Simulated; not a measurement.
Input, command and steps of a relaxation.

```yaml
crystal:
  lattice:
    - [1.8777211026, -2.8505801401, 0.0]
    - [1.8777211026, 2.8505801401, 0.0]
    - [0.0, 0.0, 5.4715654092]
  atoms:
    - { symbol: Pt, position: [0.75, 0.25, 0.0770863387] }
    - { symbol: Pt, position: [0.25, 0.75, 0.0770863387] }
    - { symbol: F, position: [0.5, 0.5, 0.75] }
    - { symbol: F, position: [0.5, 0.5, 0.25] }
basis:
  ecutwfc: 420
kpoints:
  mp_grid: { grid: [6, 6, 4] }
hamiltonian:
  xc: pbe
scf:
  occupations: { method: gaussian, width: 0.1 }
  lower_state_search: "off"
output:
  forces: true
  stress: true
  eigenvalues: true
relax:
  adjacent_minimum: "off"
  f_tol: 0.04
  max_steps: 70
  cell: { stress_tol: 0.4 }
```

```bash
dft run input.yaml --threads 1 --pin off --max-ram 2560MiB --backend cpu --events-out ev --progress --plain --runs-dir out
```

Computed with DFT PBE, scalar-relativistic, plane waves, PAW.

Of 19 frames 10 are shown, positions in Å and forces in eV/Å; the SCF threshold varies from step to step. Steps run on the plane waves of an earlier cell, with a Pulay correction in the pressure. The basis is chosen afresh for the last frame, the zero of the energies, and at times for earlier ones too; energy and pressure step there, also at an unchanged geometry. Here that happened at steps 11 (-167 meV/atom, 9.9 GPa), 16 (-16 meV/atom, 0.7 GPa), 19 (-3 meV/atom, 0.1 GPa); the frames before carry an error of that size. The end is built of layers, and without a dispersion correction their distances are poorly fixed.

```xyz
4
Lattice="1.8777 -2.8506 0.0000 1.8777 2.8506 0.0000 0.0000 0.0000 5.4716" Properties=species:S:1:pos:R:3:forces:R:3 pbc="T T T" step=1 free_energy_over_end_meV_per_atom=4756.24 pressure_GPa=170.25
Pt    1.8777   -1.4253    0.4218    0.0000  -12.3896   -7.3010
Pt    1.8777    1.4253    0.4218    0.0000   12.3896   -7.3010
F     1.8777    0.0000    4.1037    0.0000    0.0000   -1.6630
F     1.8777    0.0000    1.3679    0.0000    0.0000   16.2648
4
Lattice="2.0615 -2.9116 0.0000 2.0615 2.9116 0.0000 0.0000 0.0000 5.5302" Properties=species:S:1:pos:R:3:forces:R:3 pbc="T T T" step=3 free_energy_over_end_meV_per_atom=1602.55 pressure_GPa=58.27
Pt    2.0615   -1.5830    0.3765    0.0000   -7.2722   -2.3693
Pt    2.0615    1.5830    0.3765    0.0000    7.2722   -2.3693
F     2.0615    0.0000    4.1364    0.0000    0.0000   -0.0139
F     2.0615    0.0000    1.4934    0.0000    0.0000    4.7522
4
Lattice="2.2432 -3.0811 0.0000 2.2432 3.0811 0.0000 0.0000 0.0000 5.3452" Properties=species:S:1:pos:R:3:forces:R:3 pbc="T T T" step=5 free_energy_over_end_meV_per_atom=520.91 pressure_GPa=9.13
Pt    2.2432   -1.9949    0.3100    0.0000    5.8712   -0.5360
Pt    2.2432    1.9949    0.3100    0.0000   -5.8712   -0.5360
F     2.2432    0.0000    4.1865    0.0000    0.0000    0.7598
F     2.2432    0.0000    1.3629    0.0000    0.0000    0.3121
4
Lattice="2.3545 -2.9778 0.0000 2.3545 2.9778 0.0000 0.0000 0.0000 5.1589" Properties=species:S:1:pos:R:3:forces:R:3 pbc="T T T" step=7 free_energy_over_end_meV_per_atom=290.06 pressure_GPa=-0.37
Pt    2.3545   -1.8007    0.1996    0.0000   -0.1180   -0.0073
Pt    2.3545    1.8007    0.1996    0.0000    0.1180   -0.0073
F     2.3545    0.0000    4.1220    0.0000    0.0000   -0.1937
F     2.3545    0.0000    1.4332    0.0000    0.0000    0.2087
4
Lattice="2.3630 -2.9513 0.0000 2.3630 2.9513 0.0000 0.0000 0.0000 5.1752" Properties=species:S:1:pos:R:3:forces:R:3 pbc="T T T" step=9 free_energy_over_end_meV_per_atom=288.30 pressure_GPa=-0.80
Pt    2.3630   -1.7806    0.1994    0.0000    0.0256    0.0003
Pt    2.3630    1.7806    0.1994    0.0000   -0.0256    0.0003
F     2.3630    0.0000    4.1087    0.0000    0.0000    0.0187
F     2.3630    0.0000    1.4654    0.0000    0.0000   -0.0193
4
Lattice="2.3573 -2.9526 0.0000 2.3573 2.9526 0.0000 0.0000 0.0000 5.1625" Properties=species:S:1:pos:R:3:forces:R:3 pbc="T T T" step=11 free_energy_over_end_meV_per_atom=120.73 pressure_GPa=9.93
Pt    2.3573   -1.7818    0.1990    0.0000    0.0519    0.0002
Pt    2.3573    1.7818    0.1990    0.0000   -0.0519    0.0002
F     2.3573    0.0000    4.0982    0.0000    0.0000   -0.0209
F     2.3573    0.0000    1.4623    0.0000    0.0000    0.0206
4
Lattice="2.5451 -2.8963 0.0000 2.5451 2.8963 0.0000 0.0000 0.0000 5.3892" Properties=species:S:1:pos:R:3:forces:R:3 pbc="T T T" step=13 free_energy_over_end_meV_per_atom=18.56 pressure_GPa=1.05
Pt    2.5451   -1.7311    0.2078    0.0000    0.2998   -0.0006
Pt    2.5451    1.7311    0.2078    0.0000   -0.2998   -0.0006
F     2.5451    0.0000    4.3070    0.0000    0.0000    0.0503
F     2.5451    0.0000    1.4976    0.0000    0.0000   -0.0490
4
Lattice="2.5597 -2.9001 0.0000 2.5597 2.9001 0.0000 0.0000 0.0000 5.4535" Properties=species:S:1:pos:R:3:forces:R:3 pbc="T T T" step=15 free_energy_over_end_meV_per_atom=19.14 pressure_GPa=0.05
Pt    2.5597   -1.7284    0.2101    0.0000    0.0163    0.0012
Pt    2.5597    1.7284    0.2101    0.0000   -0.0163    0.0012
F     2.5597    0.0000    4.3769    0.0000    0.0000   -0.0069
F     2.5597    0.0000    1.4972    0.0000    0.0000    0.0046
4
Lattice="2.5726 -2.8972 0.0000 2.5726 2.8972 0.0000 0.0000 0.0000 5.5309" Properties=species:S:1:pos:R:3:forces:R:3 pbc="T T T" step=17 free_energy_over_end_meV_per_atom=2.10 pressure_GPa=0.30
Pt    2.5726   -1.7241    0.2131    0.0000   -0.0487    0.0006
Pt    2.5726    1.7241    0.2131    0.0000    0.0487    0.0006
F     2.5726    0.0000    4.4535    0.0000    0.0000   -0.0063
F     2.5726    0.0000    1.5038    0.0000    0.0000    0.0051
4
Lattice="2.5821 -2.8946 0.0000 2.5821 2.8946 0.0000 0.0000 0.0000 5.6415" Properties=species:S:1:pos:R:3:forces:R:3 pbc="T T T" step=19 free_energy_over_end_meV_per_atom=0.00 pressure_GPa=-0.01
Pt    2.5821   -1.7219    0.2175    0.0000   -0.0119   -0.0004
Pt    2.5821    1.7219    0.2175    0.0000    0.0119   -0.0004
F     2.5821    0.0000    4.5643    0.0000    0.0000    0.0091
F     2.5821    0.0000    1.5120    0.0000    0.0000   -0.0082
```

The start is a random arrangement. The cell swells from 14.6 to 21.1 Å³ an atom, so the end can be far from any stable crystal. At the end the space group is Cmmm (tolerance 0.05 Å).

It took 2.1 min on 1 thread of Intel(R) Xeon(R) Platinum 8488C (Sapphire Rapids), on a shared host, peak memory 0.44 GiB.

The k mesh is coarse. Spin–orbit coupling is left out, which can shift energies with elements as heavy as these.